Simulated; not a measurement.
input.yaml

```yaml
crystal:
  lattice:
    - [0.0, 2.1869127802, 2.1869127802]
    - [2.1869127802, 0.0, 2.1869127802]
    - [2.1869127802, 2.1869127802, 0.0]
  atoms:
    - { symbol: Co, position: [0.0, 0.0, 0.0], spin: -1.724 }
    - { symbol: Co, position: [0.5, 0.5, 0.5], spin: -1.724 }
hamiltonian:
  xc: pbe
  pseudopotentials:
    kind: paw
    paw:
      Co: "pseudopotentials/Co.paw"
basis:
  ecutwfc: 420
  fft_grid_basis: typed
kpoints:
  mp_grid: { grid: [19, 19, 19], shift: [0, 0, 0] }
magnetization:
  spin_polarized: true
scf:
  occupations: { method: fermi_dirac, width: 0.05 }
output:
  stress: true
```

and its output:

```
Engine: dft, x86_64-unknown-linux-gnu
Pseudopotentials: kind: paw
Pseudopotential: Co, paw, valence charge 17, recommended cutoff 420 eV (normal) 
Functional definition: PBE
  parameter kappa = 0.804
  parameter beta = 0.06672455060314922
  exchange = pbe_x(kappa = kappa, mu = beta*pi^2/3)
  correlation = pbe_c(beta = beta)
Crystal: 2 atoms, lattice volume = 20.918 Å³
Basis set: ecut = 420 eV, 411 PW (Γ)
Bands: 23, of which v1, the nominal top of the filled ones, is band 17 counted from 1 (16 counted from 0)
Symmetry: 96 space group operations
Space group: Pm-3m (ITA 221), of the structure as read, at distance tolerance 2.8e-5 Å
Magnetic group: BNS 221.92 (UNI 1594), of the structure as read, at distance tolerance 2.8e-5 Å
k-points: 220 of 6859
Non-local potential: Co, projectors of the file, l = 0: 3, l = 1: 2, l = 2: 3, l = 3: 1
PAW form: soft (Blöchl's): semilocal exchange-correlation on the pseudo side does not see the compensation charge
PAW one-centre angular grid: Co, 590 points (default); XC on 64 Gauss nodes
Initial density: superposition of atomic densities (chi_scale 0.1, normalization cell)
Starting moments: Σ|m| = 3.448 μB on 2 of 2 sites
Initial wavefunctions: pseudopotential atomic-orbital guess
Functional: x = pbe(κ = 0.804, μ = 0.2195149727645171), c = pbe(β = 0.06672455060314922)
SCF iter   1: F=—  HF=-10248.006944 eV  |F-HF|=—  |Δ(HF+E_count)|=         —  Δρ=9.15e-2 (↑9.15e-2 ↓2.48e-2)  dr2=1.35e0  dr2_m=3.08e-1  M=-3.458 μB ∫|m|=3.498 μB  β_m=0.30  ethr=3.10e-3  ⟨swp⟩=5.2  Hψ=38158  notcnv=0
Mixer restart at iter 1: flushing history
spin=Collinear: Kerker preconditioning applied to the charge; magnetization (m = ρ↑ − ρ↓) channel mixes plain (no charge-response kernel on spin).
SCF iter   2: F=—  HF=-10247.974610 eV  |F-HF|=—  |Δ(HF+E_count)|=   3.23e-2  Δρ=3.68e-2 (↑3.68e-2 ↓2.34e-2)  dr2=4.49e-2  dr2_m=1.60e-1  M=-3.424 μB ∫|m|=3.473 μB  β_m=0.37  ethr=3.10e-3  ⟨swp⟩=2.4  Hψ=17575  notcnv=0  defer=158
SCF iter   3: F=—  HF=-10249.149283 eV  |F-HF|=—  |Δ(HF+E_count)|=    1.17e0  Δρ=1.69e-2 (↑1.29e-2 ↓1.69e-2)  dr2=5.58e-2  dr2_m=1.67e-2  M=-3.265 μB ∫|m|=3.333 μB  β_m=0.52  ethr=1.32e-4  ⟨swp⟩=2.0  Hψ=16274  notcnv=0  defer=165
SCF iter   4: F=—  HF=-10249.885354 eV  |F-HF|=—  |Δ(HF+E_count)|=   7.36e-1  Δρ=1.93e-2 (↑1.93e-2 ↓1.48e-2)  dr2=1.38e-1  dr2_m=4.95e-3  M=-3.152 μB ∫|m|=3.233 μB  β_m=0.71  ethr=1.32e-4  ⟨swp⟩=2.0  Hψ=16273  notcnv=0  defer=165
SCF iter   5: F=—  HF=-10250.218888 eV  |F-HF|=—  |Δ(HF+E_count)|=   3.34e-1  Δρ=5.87e-3 (↑5.87e-3 ↓2.47e-3)  dr2=8.74e-3  dr2_m=1.85e-3  M=-3.007 μB ∫|m|=3.100 μB  β_m=0.84  ethr=1.32e-4  ⟨swp⟩=2.4  Hψ=20479  notcnv=0  defer=162
SCF iter   6: F=—  HF=-10250.240099 eV  |F-HF|=—  |Δ(HF+E_count)|=   2.12e-2  Δρ=2.65e-3 (↑2.34e-3 ↓2.65e-3)  dr2=5.23e-4  dr2_m=1.03e-3  M=-2.957 μB ∫|m|=3.054 μB  β_m=0.92  ethr=2.57e-5  ⟨swp⟩=2.1  Hψ=19333  notcnv=0  defer=107
SCF iter   7: F=—  HF=-10250.241059 eV  |F-HF|=—  |Δ(HF+E_count)|=   9.61e-4  Δρ=5.06e-4 (↑4.28e-4 ↓5.06e-4)  dr2=7.70e-6  dr2_m=3.88e-5  M=-2.937 μB ∫|m|=3.036 μB  β_m=0.96  ethr=1.54e-6  ⟨swp⟩=2.0  Hψ=13766  notcnv=0  defer=107
SCF iter   8: F=—  HF=-10250.241061 eV  |F-HF|=—  |Δ(HF+E_count)|=   1.57e-6  Δρ=8.15e-5 (↑8.15e-5 ↓7.26e-5)  dr2=2.92e-6  dr2_m=9.17e-9  M=-2.936 μB ∫|m|=3.035 μB  β_m=0.98  ethr=2.26e-8  ⟨swp⟩=2.7  Hψ=18076  notcnv=0  defer=107
SCF iter   9: F=—  HF=-10250.241061 eV  |F-HF|=—  |Δ(HF+E_count)|=   1.07e-7  Δρ=7.03e-6 (↑7.03e-6 ↓5.40e-6)  dr2=7.57e-9  dr2_m=3.88e-9  M=-2.936 μB ∫|m|=3.035 μB  β_m=0.99  ethr=8.59e-9  ⟨swp⟩=2.0  Hψ=13498  notcnv=0  defer=107
SCF iter  10: F=-10250.241061 eV  HF=-10250.241061 eV  |F-HF|=4.78e-10  |Δ(HF+E_count)|=   6.19e-9  Δρ=2.34e-6 (↑2.34e-6 ↓1.44e-6)  dr2=5.03e-10  dr2_m=5.46e-10  M=-2.936 μB ∫|m|=3.035 μB  ethr=2.23e-11  ⟨swp⟩=1.7  Hψ=29661  notcnv=0
SCF 1 converged in 10 iterations: F = -10250.241061 eV  dr2 = 5.03e-10
SCF converged after 10 iterations
Magnetization: -2.9364 μB (15.5318 up, 18.4682 down)
Absolute magnetization: 3.0349 μB (∫|ρ↑−ρ↓|, with the PAW one-centre terms)
Spin contamination: 0.0235 ħ² per cell (⟨S²⟩ above its minimum at these occupations)
Per-site moments (μB) at R_I (Å): [(-1.462177327967815, 0.9021015218325), (-1.4621773279678147, 0.9021015218325)]
Free energy (F): -10250.241061 eV
Harris-Foulkes:  -10250.241061 eV  (|F-HF|=4.78e-10)
Internal energy: -10250.218228 eV  (E = F + TS)
E sigma→0 (E₀):  -10250.229644 eV
Entropy (-TS):   -0.022833 eV (-11.417 meV/atom)
Fermi energy:    19.808484 eV
--- Per-component energies (eV) ---
  E_band       = -461.113773
  E_kinetic    = 918.153317
  E_local      = -5765.879264  (includes V_loc(G=0)·N_el)
  E_nonlocal   = 917.826235
  E_hartree    = 2437.617449
  E_xc         = -319.583194
  E_vxc        = -412.554796  (∫ρ·V_xc dr)
  E_paw        = -3039.232048  (= ΣΔE_a)
  E_vpaw       = -993.896297  (= ΣTr[D̂ρ^β])
  E_aug_tail   = 0.000174  (compensation charges beyond the density's cutoff)
  E_ewald      = -5399.120896
  E_smearing   = -0.022833  (= −TS)
  E_closure    = -0.000000  (closes the sum)
  Σ components = -10250.241061   (vs F -10250.241061, Δ=0.00e0)
--- Stress (GPa, compression-positive) ---
       42.699270      -0.000000      -0.000000
        0.000000      42.699270       0.000000
        0.000000      -0.000000      42.699270
  P = ⅓ Tr σ = 42.6993 GPa (426.993 kbar)
```

Run time: the PBE equation of state behind this (2 atoms in its input) took 30 s (wall time) on one thread (processor not recorded). The program was a development build.
